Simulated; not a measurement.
Method: r2SCAN, no spin polarisation; PAW, plane waves to 500 eV, 7×7×4 Γ-centred mesh, gaussian occupations (width 0.034 eV), atoms fixed.

Computed maps in the lattice plane spanned by a (left to right, 3.85 Å, 12 points from zero) and c (bottom to top, 7.44 Å, 23 points from zero), 90° apart, at height 0.001 along b. The fields are smooth PAW ones with compensation charges, not the true ones near nuclei.

Valence density. Digits on a logarithmic scale: 0 up to 0.03 e/Å³, each further digit a factor of 1.6, 9 from 1.3 e/Å³ up:
```
332100000123
332111111123
322223332222
433356665333
985579997548
997699999679
998699999689
996689998669
653467876435
322344544322
222222222222
222222222222
322344544322
653467876435
996689998669
998699999689
997699999679
985579997558
433356665333
322223332222
332111111123
332100000123
332100000123
```

ELF. Ten even steps from '0' (0.01) to '9' (0.87):
```
110000000001
100000000000
000013331000
000257775200
430389998303
341498589414
242498389424
440499899404
200378887300
000135553100
000000000000
000000000000
000135553100
100378887300
440499899404
242498389424
341498589414
430389998303
000257775200
000013331000
100000000000
110000000001
110000000001
```

Task: The cell is MgI2O. Which atoms lie within 0.2 Å of this plane, and where (fractions of a and c)?

Result: Mg at (0.00, 0.71), Mg at (1.00, 0.29), O at (0.50, 0.71), O at (0.50, 0.29). The whole cell:
```
CELL_PARAMETERS angstrom
0.00000 3.84696 0.00000
7.62111 -1.92348 0.00000
1.96727 0.00000 -7.17143
ATOMIC_POSITIONS crystal
Mg 0.00031 0.00062 0.70740
Mg 0.99969 0.99938 0.29260
I 0.12782 0.25564 0.93220
I 0.87218 0.74436 0.06780
I 0.15473 0.30946 0.41430
I 0.84527 0.69054 0.58570
O 0.49770 0.99540 0.70700
O 0.50230 0.00460 0.29300
```

Origin: a known structure type with other elements, at an estimated volume, so it need not be a known compound. Caveats: many states at the Fermi level without spin polarisation, so a magnetic state may lie lower.

Time and hardware: the run behind this (8 atoms in its input) took 3 min (wall time) on one thread of Arm Neoverse V2. The command was `dft run input.yaml --threads 1 --pin off --max-ram 2560MiB --backend cpu --events-out ev --progress --plain --runs-dir out`. The host was shared with other jobs. The program was a development build.
